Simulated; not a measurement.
Input

```yaml
crystal:
  lattice:
    - [2.7952989612, 0.0, 0.0]
    - [-1.3976494806, 2.4207999116, 0.0]
    - [0.0, 0.0, 9.4258028467]
  atoms:
    - { symbol: As, position: [1.0, 1.0, 1.0] }
    - { symbol: As, position: [1.0, 0.0, 0.5] }
    - { symbol: As, position: [0.3333333333, 0.6666666667, 0.25] }
    - { symbol: As, position: [0.6666666667, 0.3333333333, 0.75] }
hamiltonian:
  xc: lda
  pseudopotentials:
    kind: paw
    paw:
      As: "pseudopotentials/As.paw"
basis:
  ecutwfc: 420
  fft_grid_basis: typed
kpoints:
  mp_grid: { grid: [14, 14, 4], shift: [0, 0, 0] }
magnetization:
  spin_polarized: false
scf:
  occupations: { method: fermi_dirac, width: 0.1 }
  lower_state_search: "off"
output:
  stress: true
```

Terminal output

```
Warning: the record states the generating functional pbe (its physics header spells it `PBE`), which answers neither for hamiltonian.xc's functional nor for the lda family's — results may be inconsistent (PPs are generated against a specific XC)
Engine: dft, aarch64-unknown-linux-gnu
Pseudopotentials: kind: paw
Pseudopotential: As, paw, valence charge 15, recommended cutoff 420 eV (normal) 
Functional definition: SPW92
  exchange = slater_x
  correlation = pw_c
Crystal: 4 atoms, lattice volume = 63.783 Å³
Basis set: ecut = 420 eV, 1267 PW (Γ)
Bands: 35, of which v1, the nominal top of the filled ones, is band 30 counted from 1 (29 counted from 0)
Symmetry: 24 space group operations
Space group: P63/mmc (ITA 194), of the structure as read, at distance tolerance 4.0e-5 Å
k-points: 72 of 784
Non-local potential: As, projectors of the file, l = 0: 2, l = 1: 2, l = 2: 3, l = 3: 1
PAW form: soft (Blöchl's): semilocal exchange-correlation on the pseudo side does not see the compensation charge
PAW frozen core: As, regenerated for the run's functional, and the local potential with it (the file was generated under x = pbe(κ = 0.804, μ = 0.2195149727645171), c = pbe(β = 0.06672455060314922))
PAW one-centre angular grid: As, 590 points (default); XC on 64 Gauss nodes
Initial density: superposition of atomic densities (neutral atoms: chi_scale 0, normalization atom), corrected by the library's trained network
Initial wavefunctions: pseudopotential atomic-orbital guess
Functional: x = slater, c = lda
SCF iter   1: F=—  HF=-19092.480551 eV  |F-HF|=—  |Δ(HF+E_count)|=         —  Δρ=6.62e-3  dr2=1.53e-2  ethr=1.77e-3  ⟨swp⟩=5.3  Hψ=9000  notcnv=0
SCF iter   2: F=—  HF=-19092.474883 eV  |F-HF|=—  |Δ(HF+E_count)|=   5.67e-3  Δρ=3.96e-3  dr2=6.45e-3  ethr=2.55e-5  ⟨swp⟩=1.0  Hψ=3096  notcnv=0
SCF iter   3: F=—  HF=-19092.472261 eV  |F-HF|=—  |Δ(HF+E_count)|=   2.62e-3  Δρ=5.21e-4  dr2=1.88e-4  ethr=1.08e-5  ⟨swp⟩=2.0  Hψ=3195  notcnv=0
SCF iter   4: F=—  HF=-19092.472120 eV  |F-HF|=—  |Δ(HF+E_count)|=   1.41e-4  Δρ=2.34e-4  dr2=2.24e-5  ethr=3.14e-7  ⟨swp⟩=2.1  Hψ=3995  notcnv=0
SCF iter   5: F=—  HF=-19092.472106 eV  |F-HF|=—  |Δ(HF+E_count)|=   1.42e-5  Δρ=3.05e-5  dr2=5.24e-7  ethr=3.73e-8  ⟨swp⟩=2.0  Hψ=4640  notcnv=0
SCF iter   6: F=-19092.472105 eV  HF=-19092.472105 eV  |F-HF|=3.30e-8  |Δ(HF+E_count)|=   1.01e-6  Δρ=1.23e-5  dr2=8.17e-8  ethr=1.67e-10  ⟨swp⟩=4.3  Hψ=9385  notcnv=0
SCF 1 converged in 6 iterations: F = -19092.472105 eV  dr2 = 8.17e-8
SCF converged after 6 iterations
Free energy (F): -19092.472105 eV
Harris-Foulkes:  -19092.472105 eV  (|F-HF|=3.30e-8)
Internal energy: -19092.415136 eV  (E = F + TS)
E sigma→0 (E₀):  -19092.443620 eV
Entropy (-TS):   -0.056969 eV (-14.242 meV/atom)
Fermi energy:    15.596071 eV
--- Per-component energies (eV) ---
  E_band       = -660.565145
  E_kinetic    = 424.175788
  E_local      = -5178.922949  (includes V_loc(G=0)·N_el)
  E_nonlocal   = -2662.442955
  E_hartree    = 3084.584379
  E_xc         = -323.507911
  E_vxc        = -327.846758  (∫ρ·V_xc dr)
  E_paw        = -7010.088934  (= ΣΔE_a)
  E_vpaw       = 915.299491  (= ΣTr[D̂ρ^β])
  E_aug_tail   = 0.000038  (compensation charges beyond the density's cutoff)
  E_ewald      = -7434.513513
  E_core_change = 8.300920  (= ΣΔE_core)
  E_smearing   = -0.056969  (= −TS)
  E_closure    = 0.000000  (closes the sum)
  Σ components = -19092.472105   (vs F -19092.472105, Δ=0.00e0)
--- Stress (GPa, compression-positive) ---
       15.656541       0.000000       0.000000
        0.000000      15.656541       0.000000
        0.000000       0.000000      16.326373
  P = ⅓ Tr σ = 15.8798 GPa (158.798 kbar)
```

Command:

```sh
dft run input.yaml --threads 2 --pin off --max-ram 5120MiB --backend cpu --events-out ev --progress --plain --runs-dir out
```

On 2 threads of Arm Neoverse N1 (shared host) this took about 5.9 s of wall time and 11 s of CPU time.
